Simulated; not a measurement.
# CdMoO$_{4}$: reading a single point

```
Mo Cd O
1.0
     5.00275    0.00000    0.00000
     0.00000    6.11021    0.00000
    -0.02830    0.00000    5.21352
Mo Cd O
2 2 8
Direct
  0.00000 0.81190 0.25000
  0.00000 0.18810 0.75000
  0.50000 0.69182 0.75000
  0.50000 0.30818 0.25000
  0.25380 0.62360 0.40140
  0.74620 0.62360 0.09860
  0.74620 0.37640 0.59860
  0.25380 0.37640 0.90140
  0.78350 0.89500 0.56030
  0.21650 0.89500 0.93970
  0.21650 0.10500 0.43970
  0.78350 0.10500 0.06030
```

Method: PBEsol, spin-orbit coupling; PAW, plane waves to 420 eV, 4×3×4 Γ-centred mesh, cold occupations (width 0.0838 eV), atoms fixed.

The state carries no moments; the state need not be the lowest.

Charges: Bader charges in e: Cd +1.36, Mo +2.55, O -1.03 to -0.93. In the mean Mo gives up most and O takes most.
Forces: The largest is on O6 (and as large on other atoms): 3.57 eV/Å, components (2.43, 2.01, 1.69). It makes 4° with the line to a nearest neighbour, Mo1 at 1.88 Å, pointing towards it.
Electronic structure: The gap is 1.63 eV, direct at the points sampled.
Formation energy: -1.59 eV an atom against the elements' usual phases (free molecules for gases, crystals otherwise, with no correction for O₂ or N₂), so it is bound against them; other compounds may still compete. Relaxing would lower it.

Origin: a known structure type with other elements, at an estimated volume, so it need not be a known compound. Caveats: started without moments under time reversal, so no moment could form; atoms or cell far from equilibrium.

Time and hardware: the run behind this (12 atoms in its input) took 2.2 min (wall time) on 4 threads (processor not recorded). The program was a development build.
